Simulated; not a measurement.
Computed with an electronic-structure code, DFT PBE, scalar-relativistic, plane waves, PAW. All cells share a 420 eV cutoff and Γ-centred k meshes spaced at most about 0.3 Å⁻¹ (about 0.25 or finer for metals, 2π included). No spin polarisation.

These are static total energies at zero pressure.

Question: Which of these relaxed structures of Ge2Sb2O is the lowest in energy?
A.

Space group P6/mmm (No. 191). a = 4.718 Å, b = 4.718 Å, c = 7.014 Å, α = 90.00°, β = 90.00°, γ = 120.00°
```json
{"atom": "Ge", "site": "2c", "symmetry": "-6m2", "x": "0.3333", "y": "0.6667", "z": "0.0000"}
{"atom": "Sb", "site": "2e", "symmetry": "6mm", "x": "0.0000", "y": "0.0000", "z": "0.7086"}
{"atom": "O", "site": "1a", "symmetry": "6/mmm", "x": "0.0000", "y": "0.0000", "z": "0.0000"}
```

B.

Space group P-3m1 (No. 164). a = 3.842 Å, b = 3.842 Å, c = 8.004 Å, α = 90.00°, β = 90.00°, γ = 120.00°
| atom | site | symmetry | x | y | z |
| --- | --- | --- | --- | --- | --- |
| Ge | 2d | 3m. | 0.6667 | 0.3333 | 0.4054 |
| Sb | 2d | 3m. | 0.6667 | 0.3333 | 0.8251 |
| O | 1a | -3m. | 0.0000 | 0.0000 | 0.0000 |

C.

Space group P4/mmm (No. 123). a = 3.030 Å, b = 3.030 Å, c = 11.621 Å, α = 90.00°, β = 90.00°, γ = 90.00°
| atom | site | symmetry | x | y | z |
| --- | --- | --- | --- | --- | --- |
| Ge | 1d | 4/mmm | 0.5000 | 0.5000 | 0.5000 |
| Ge | 1c | 4/mmm | 0.5000 | 0.5000 | 0.0000 |
| Sb | 2h | 4mm | 0.5000 | 0.5000 | 0.7522 |
| O | 1a | 4/mmm | 0.0000 | 0.0000 | 0.0000 |

Answer: C. The next of these, B, lies 280 meV/atom higher. Counting Ge or Sb atoms around O (for each partner element, those within 1.25 times its shortest distance or 1.15 times the sum of covalent radii, where it is the nearest in units of that sum or under 1.3; the shortest distance is added where it exceeds 1.18 times the sum of covalent radii): C has O 4; B has O 6 from 2.6 Å; A has O 2. C holds Sb–Sb nets (shortest 3.03 Å); A holds Sb–Sb pairs (shortest 2.93 Å) (bonds between like non-metal atoms; other contacts aren't counted). All come from invented guesses.

Weakly bound directions are ill-defined at this level, which has no dispersion term (P6/mmm), and this can change margins and order among such cells. Spin–orbit coupling, which can matter for Sb, is left out. Cells relaxed within their symmetry can be saddle points. Some structure types and database cells were kept out of the candidates from the start, so a known form may be missing.
